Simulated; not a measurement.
# Energy ranking of Hf2ZrGe3 structures

The calculation used DFT PBE, scalar-relativistic, plane waves, PAW. All cells share a 420 eV cutoff and Γ-centred k meshes spaced at most about 0.3 Å⁻¹ (about 0.25 or finer for metals, 2π included). No spin polarisation.

Energies over the elements count from the elements' standard structures at the same level, with no fitted energy shifts.

All energies are static (0 K, no zero-point motion). The comparison covers the computed candidates alone. For metals, differences of a few meV/atom aren't resolved. These runs have no spin–orbit coupling, which can matter for Hf.

Invented guesses were relaxed alike, and ends that match in structure were merged. ΔE counts from the first row. Coordination counts Ge atoms around Hf and Zr (those within 1.25 times the shortest such distance or 1.15 times the sum of covalent radii; a plus sign parts nearer from farther groups). The ends were matched against large subsets of the Crystallography Open Database and the Materials Project, so a missing match doesn't prove that a structure is unreported.

```csv
#,reached from,type and space group,atoms,Å³/atom,coordination,ΔE (meV/atom),gap on mesh (eV),in databases
1,a cell proposed by chemical analogy,Cmcm (No. 63),12,18.6,"Hf 7, Zr 5+2",0,0.00,no match
2,a cell proposed by chemical analogy,Cmcm (No. 63),12,18.6,"Hf 7, Zr 7",1,0.00,no match
3,Ti2CuSb3 type (P-4m2),P-4m2 (No. 115),6,19.1,"Hf 5, Zr 8",43,0.00,no match
```

The first two are tied within the noise. The first: Space group Cmcm (No. 63), orthorhombic, a = 11.366 Å, b = 10.126 Å, c = 3.888 Å. Around Zr lie 5 Ge at 2.71–2.78 Å, 2 Ge at 3.03 Å, 2 Zr at 3.48 Å, 4 Hf at 3.48 Å and 2 Hf at 3.79 Å; around Hf lie 5 Ge at 2.72–2.76 Å, 2 Ge at 3.01 Å, 4 Hf at 3.47–3.49 Å, 2 Zr at 3.48 Å, 3 Hf at 3.79–3.89 Å and 1 Zr at 3.79 Å; Ge on a site of symmetry m is surrounded by 2 Ge at 2.66 Å, 3 Hf at 2.72–2.76 Å, 2 Zr at 2.78 Å, 1 Hf at 3.01 Å and 1 Zr at 3.03 Å; around Ge on a site of symmetry m2m lie 2 Ge at 2.66 Å, 1 Zr at 2.71 Å, 4 Hf at 2.76 Å and 2 Hf at 3.01 Å. Its energy over the elements is −0.68 eV/atom. A negative formation energy is needed for stability but isn't enough: competing phases decide. An observed structure of this formula, if there is one, may be missing.

```yaml
crystal:
  lattice:
    - [5.68277, -5.06299, 0.00000]
    - [5.68277, 5.06299, 0.00000]
    - [0.00000, 0.00000, 3.88778]
  atoms:
    - { symbol: Zr, position: [0.14238, 0.85762, 0.25000] }
    - { symbol: Zr, position: [0.85762, 0.14238, 0.75000] }
    - { symbol: Hf, position: [0.52457, 0.80852, 0.75000] }
    - { symbol: Hf, position: [0.80852, 0.52457, 0.25000] }
    - { symbol: Hf, position: [0.47543, 0.19148, 0.25000] }
    - { symbol: Hf, position: [0.19148, 0.47543, 0.75000] }
    - { symbol: Ge, position: [0.74255, 0.92183, 0.25000] }
    - { symbol: Ge, position: [0.92183, 0.74255, 0.75000] }
    - { symbol: Ge, position: [0.58952, 0.41047, 0.75000] }
    - { symbol: Ge, position: [0.41047, 0.58952, 0.25000] }
    - { symbol: Ge, position: [0.25745, 0.07817, 0.75000] }
    - { symbol: Ge, position: [0.07817, 0.25745, 0.25000] }
```

The second: Space group Cmcm (No. 63), orthorhombic, a = 3.781 Å, b = 10.113 Å, c = 11.695 Å. Around Zr lie 5 Ge at 2.72–2.77 Å, 2 Ge at 3.00 Å and 6 Hf at 3.48 Å; around Hf lie 5 Ge at 2.71–2.77 Å, 2 Ge at 3.01 Å, 3 Hf at 3.47–3.48 Å and 3 Zr at 3.48 Å; Ge on a site of symmetry m has 2 Ge at 2.64–2.66 Å, 3 Hf at 2.71–2.76 Å, 2 Zr at 2.77 Å and 2 Hf at 3.01 Å; around Ge on a site of symmetry m2m lie 2 Ge at 2.66 Å, 1 Zr at 2.72 Å, 4 Hf at 2.77 Å and 2 Zr at 3.00 Å. Counting Ge atoms around Hf and Zr, the first has Hf 7, Zr 5+2 and the second has Hf 7, Zr 7. Cells relaxed within their symmetry can be saddle points.

```yaml
crystal:
  lattice:
    - [1.89037, -5.05665, 0.00000]
    - [1.89037, 5.05665, 0.00000]
    - [0.00000, 0.00000, 11.69516]
  atoms:
    - { symbol: Zr, position: [0.85794, 0.14206, 0.25000] }
    - { symbol: Zr, position: [0.14206, 0.85794, 0.75000] }
    - { symbol: Hf, position: [0.85761, 0.14239, 0.91695] }
    - { symbol: Hf, position: [0.14239, 0.85761, 0.08305] }
    - { symbol: Hf, position: [0.14239, 0.85761, 0.41695] }
    - { symbol: Hf, position: [0.85761, 0.14239, 0.58305] }
    - { symbol: Ge, position: [0.41064, 0.58936, 0.41750] }
    - { symbol: Ge, position: [0.58936, 0.41064, 0.58250] }
    - { symbol: Ge, position: [0.58936, 0.41064, 0.91750] }
    - { symbol: Ge, position: [0.41064, 0.58936, 0.08250] }
    - { symbol: Ge, position: [0.41119, 0.58881, 0.75000] }
    - { symbol: Ge, position: [0.58881, 0.41119, 0.25000] }
```
